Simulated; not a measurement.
Theory: DFT PBE, scalar-relativistic, plane waves, PAW. Cutoff 420 eV, Γ-centred meshes of about 0.25 Å⁻¹ or finer for metals and 0.3 Å⁻¹ for insulators (2π included), Gaussian smearing. No spin polarisation.

All energies are static (0 K, no zero-point motion).

Two relaxed structures of CsH:

1. Space group P-6m2 (No. 187), hexagonal, a = 4.359 Å, c = 3.955 Å. Cs has 6 H at 3.20 Å; around H lie 6 Cs at 3.20 Å.

2. Space group P6_3/mmc (No. 194), hexagonal, a = 4.419 Å, c = 7.885 Å. Cs is surrounded by 6 H at 3.22 Å; H has 6 Cs at 3.22 Å.

Question: Which form is favoured at zero pressure, and by what margin per atom?

Answer: They are level within the accuracy (1 meV/atom apart, with cell 2 the lower in these runs). Cell 1 has the tungsten carbide type, space group P-6m2 (No. 187), 32.5 Å³/atom and a gap of 2.62 eV on its mesh; cell 2 has the nickel arsenide type, space group P6_3/mmc (No. 194), 33.3 Å³/atom and a gap of 2.33 eV. Both come from trial cells of a structure search, whose lowest cell (rock salt type, Fm-3m, 33.5 Å³/atom) lies 31 meV/atom below the lower of the two. The part of the Crystallography Open Database at hand lists CsH in space group No. 225, which no cell shown has.

Kohn–Sham gaps at this level usually fall short of measured ones. With hydrogen, zero-point motion can shift such differences by 10 meV/atom or more. With atoms moved at random, cell 2 came back. Cell 1 had no clear such test and can be a saddle point. Some candidate types were left out of the draw beforehand, so a known form may be missing.

Time and hardware: 3 of the runs behind this (PBE cell relaxation; inputs of 2 to 4 atoms) took 3 to 9.3 s of wall time each, on one thread of Arm Neoverse V1. Launch command: `dft run input.yaml --threads 1 --pin off --max-ram 2560MiB --backend cpu --events-out ev --progress --plain --runs-dir out`. The hosts were shared with other jobs. The program was a development build.
